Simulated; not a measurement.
Here is an unrelaxed guess for Al3BP2.

```cif
data_structure
_symmetry_space_group_name_H-M 'P6/mmm'
_symmetry_Int_Tables_number 191
_cell_length_a 5.7790
_cell_length_b 5.7790
_cell_length_c 3.0246
_cell_angle_alpha 90.000
_cell_angle_beta 90.000
_cell_angle_gamma 120.000
_cell_volume 87.48
loop_
_atom_site_label
_atom_site_type_symbol
_atom_site_symmetry_multiplicity
_atom_site_Wyckoff_symbol
_atom_site_fract_x
_atom_site_fract_y
_atom_site_fract_z
_atom_site_occupancy
Al1 Al 3 g 0.50000 0.00000 0.50000 1
B1 B 1 a 0.00000 0.00000 0.00000 1
P1 P 2 c 0.33333 0.66667 0.00000 1
```

The calculation used DFT PBE, scalar-relativistic, plane waves, PAW. Plane waves to 420 eV, a k mesh through Γ of 3×3×6 on the computed 6-atom cell and Gaussian smearing (0.10 eV); no spin polarisation.

The zero of energy is the elements' standard structures at the same level; no fitted shifts are applied. The references include black phosphorus.

Question: What does a single point on this coarse mesh give?

Answer: The pressure is 29.2 GPa (the mean over three directions, positive in compression), the largest force is 0.00 eV/Å (symmetry fixes the atoms), and the energy is +1.02 eV/atom against the elements. The shortest distance is 2.25 Å.

Question: How much does it gain on relaxing, and where does it end?

Answer: Relaxing gains about 0.30 eV/atom (the start's value is from the coarse mesh, so the gain is rough) in 11 ionic steps and ends at +0.73 eV/atom on the finer mesh. The symmetry stays P6/mmm (No. 191). The volume per atom grows by 25.6 %, from 14.6 to 18.3 Å³. The shortest distance goes from 2.25 Å (Al–P) to 2.44 Å (Al–P). Conventional cell: a = 6.135 Å, c = 3.371 Å. Around Al lie 4 P at 2.44 Å, 4 Al at 3.07 Å, 2 Al at 3.37 Å and 4 B at 3.50 Å; around B lie 2 B at 3.37 Å, 12 Al at 3.50 Å and 6 P at 3.54 Å (long contacts); P has 6 Al at 2.44 Å, 5 P at 3.37–3.54 Å and 3 B at 3.54 Å.

The last run used a 6×6×12 mesh (in the run's order of axes) for its 6-atom cell and Gaussian smearing of 0.10 eV. The reference form of P is held partly by dispersion forces, which this level lacks. The relaxation can't lower the symmetry of the start. Symmetry constrained the relaxation, so the result can be a saddle point. Another cell of Al3BP2 relaxed alike, in P1, lies 0.86 eV/atom lower, so this cell isn't the stable form at this level.

Wall time of the runs, where recorded: PBE single point (6 atoms), 6.8 s; PBE cell relaxation (3 runs, 6 to 12 atoms), 16 s to 8.9 min each. They ran on one thread of Intel Xeon at 2.7 GHz. Launch command: `dft run input.yaml --threads 1 --pin off --max-ram 2560MiB --backend cpu --events-out ev --progress --plain --runs-dir out`. This isn't a like-for-like benchmark. The hosts were shared with other jobs. The program was a development build.
